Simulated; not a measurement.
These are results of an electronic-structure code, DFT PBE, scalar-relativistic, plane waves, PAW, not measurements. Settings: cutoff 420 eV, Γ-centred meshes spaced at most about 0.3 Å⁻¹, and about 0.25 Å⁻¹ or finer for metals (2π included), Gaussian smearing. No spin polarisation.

Each guess is relaxed in cell and atoms at zero pressure, on a coarse mesh first where it starts far from rest and then on a converged one. The steps can't lower the symmetry of the start, but it can rise. Energies are static (0 K, no zero-point motion).

Two unrelaxed guesses for HfCl5:

A.

```
CELL_PARAMETERS angstrom
4.52438 0.00000 0.00000
-2.26219 3.91822 0.00000
0.00000 0.00000 9.46010
ATOMIC_POSITIONS crystal
Hf 0.00000 0.00000 0.50000
Cl 0.50000 0.00000 0.50000
Cl 0.00000 0.50000 0.50000
Cl 0.50000 0.50000 0.50000
Cl 0.00000 0.00000 0.26589
Cl 0.00000 0.00000 0.73411
```

B.

```
CELL_PARAMETERS angstrom
6.31338 0.00000 0.00000
-3.15669 5.46755 0.00000
0.00000 0.00000 5.76367
ATOMIC_POSITIONS crystal
Hf 0.00000 0.00000 0.50000
Cl 0.00000 0.66789 0.00000
Cl 0.33333 0.66667 0.50000
Cl 0.66789 0.00000 0.00000
Cl 0.66667 0.33333 0.50000
Cl 0.33211 0.33211 0.00000
```

**Question.** Which guess leads to the lower structure, and by how much?

**Answer.** A ends lower, by 37 meV/atom. A: P6/mmm at 28.0 Å³/atom → P6/mmm at 40.3 Å³/atom; B: P-62m at 33.2 Å³/atom → P-62m at 30.6 Å³/atom. Counting Cl atoms around Hf (those within 1.25 times the shortest such distance or 1.15 times the sum of covalent radii; a plus sign parts nearer from farther groups), the end of A has Hf 2+6 and the end of B has Hf 6. End of A. Conventional cell: a = 5.649 Å, c = 8.757 Å. Hf has 2 Cl at 2.34 Å and 6 Cl at 2.82 Å; around Cl on a site of symmetry mmm lie 4 Cl at 2.82 Å, 2 Hf at 2.82 Å and 4 Cl at 3.66 Å; Cl on a site of symmetry 6mm is surrounded by 1 Hf at 2.34 Å and 6 Cl at 3.66 Å. End of B. Conventional cell: a = 8.185 Å, c = 3.160 Å. Hf has 6 Cl at 2.47 Å and 2 Hf at 3.16 Å; Cl on a site of symmetry m2m has 2 Hf at 2.47 Å, 4 Cl at 3.16–3.30 Å and 4 Cl at 3.59 Å; around Cl on a site of symmetry -6 lie 2 Cl at 3.16 Å and 6 Cl at 3.59 Å (long contacts).

Ends held by symmetry can be saddle points. Neither end is the lowest form computed: that has space group R-3m (No. 166) and lies 2 meV/atom below the better end. No dispersion correction is applied, so the spacing and binding between layers, chains or molecules are poorly described (P6/mmm, P-62m), and this can change margins and order among such cells. These runs have no spin–orbit coupling, which can matter for Hf. In P6/mmm, P-62m an odd number of electrons in the primitive cell allows no gap without spin; a larger cell or a magnetic state could open one. A magnetic state wasn't ruled out in cells without spin, among them P6/mmm, P-62m. Some candidate types were left out of the draw beforehand, so a known form may be missing.
